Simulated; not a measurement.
Calculated quadrupolar parameters for Si12TeO23

The cell is a computed structure from the Materials Project (it need not be an observed phase), relaxed with PBE at fixed cell and then changed (atom 23 (O) replaced by Te, ions relaxed).

Space group Cm (No. 8); a = 12.6274, b = 13.5970, c = 9.2781 Å, β = 96.23°.

```csv
site,Wyckoff,site symmetry,x,y,z
Si1,4b,1,0.4020,0.7571,0.9034
Si2,4b,1,0.7937,0.8860,0.1085
Si3,4b,1,0.5028,0.3630,0.6654
Si4,4b,1,0.6036,0.7455,0.1109
Si5,4b,1,0.5016,0.3847,0.3354
Si6,4b,1,0.2050,0.8877,0.8742
O13,4b,1,0.4926,0.7919,0.0325
O14,4b,1,0.8839,0.8788,0.2463
O15,4b,1,0.6289,0.3804,0.7207
O19,4b,1,0.1532,0.8264,0.9973
O21,2a,m,0.0400,0.0000,0.3494
O22,4b,1,0.8336,0.8327,0.9656
Te,2a,m,0.8789,0.0000,0.7041
O25,2a,m,0.7674,0.0000,0.0670
O26,4b,1,0.4564,0.7265,0.7581
O28,4b,1,0.5845,0.6810,0.2532
O29,2a,m,0.2155,0.0000,0.9293
O31,4b,1,0.6865,0.1657,0.1556
O32,4b,1,0.4976,0.6657,0.4942
O33,4b,1,0.3233,0.1523,0.8539
```

One atom of each set is listed; the run and its k-mesh use a cell of 36 atoms with edges of 9.28, 9.28, 9.28 Å.

Computed with an electronic-structure code: DFT, PBE, plane waves and PAW, scalar-relativistic, 420 eV cutoff, Γ-centred 3×3×3 k-points, Fermi–Dirac smearing 0.02 eV.

V_zz is the principal component of the electric field gradient with the largest magnitude, η = (V_xx − V_yy)/V_zz and C_Q = eQV_zz/h.

¹⁷O: I = 5/2, Q = -25.58 mb. Nuclear quadrupole moments: year-2017 set (Pyykkö).

```
site  atoms                         first shell  V_zz (10²¹ V/m²)     η  C_Q (MHz)
 Si1      2                  4 O at 1.62–1.64 Å              1.30  0.80          –
 Si2      2                  4 O at 1.62–1.64 Å              0.84  0.91          –
 Si3      2  3 O at 1.63–1.64 Å, 1 Te at 2.48 Å              1.59  0.58          –
 Si4      2                  4 O at 1.61–1.64 Å              1.14  0.91          –
 Si5      2                  4 O at 1.62–1.64 Å              1.20  0.24          –
 Si6      2                  4 O at 1.61–1.63 Å              1.10  0.45          –
 O13      2     2 Si at 1.63–1.64 Å, angle 135°              9.19  0.32      -5.69
 O14      2          2 Si at 1.62 Å, angle 158°             10.13  0.08      -6.26
 O15      2     2 Si at 1.63–1.64 Å, angle 138°              9.04  0.20      -5.59
 O19      2          2 Si at 1.61 Å, angle 174°             10.11  0.07      -6.25
 O21      1          2 Si at 1.64 Å, angle 145°             10.24  0.08      -6.33
 O22      2          2 Si at 1.64 Å, angle 147°              9.92  0.11      -6.14
  Te      1           2 Si at 2.48 Å, angle 97°             -57.9  0.36          –
 O25      1          2 Si at 1.62 Å, angle 146°              9.86  0.18      -6.10
 O26      2     2 Si at 1.63–1.64 Å, angle 146°              9.65  0.19      -5.97
 O28      2     2 Si at 1.62–1.63 Å, angle 147°             10.04  0.15      -6.21
 O29      1          2 Si at 1.61 Å, angle 143°              8.94  0.26      -5.53
 O31      2     2 Si at 1.62–1.63 Å, angle 142°              9.69  0.21      -5.99
 O32      2          2 Si at 1.63 Å, angle 141°              9.55  0.33      -5.91
 O33      2          2 Si at 1.62 Å, angle 140°              9.29  0.22      -5.74
```

At O13, O15, O21, O22, O25 and O26 and others V_zz runs parallel to the line that joins its two neighbours (within 4°) in each case. At O14 and O19 V_zz points along the line of its two bonds (within 1°) in each case. At Te V_zz stands upright on the plane of its two bonds (within 1°).

Si, Te have no stable isotope with a ground-state quadrupole moment in the table, so no C_Q is given.

Without spin–orbit coupling the gradients at and beside Te can be off by some per cent, at some sites by more.

Run time: the run behind this (36 atoms in its input) took 5.4 min (wall time) on 4 threads of Arm Neoverse V2. Command: `dft run input.yaml --threads 4 --pin off --max-ram 8192MiB --backend cpu --events-out ev --progress --plain --runs-dir out`. The host was shared, so the time is rough. The program was a development build.
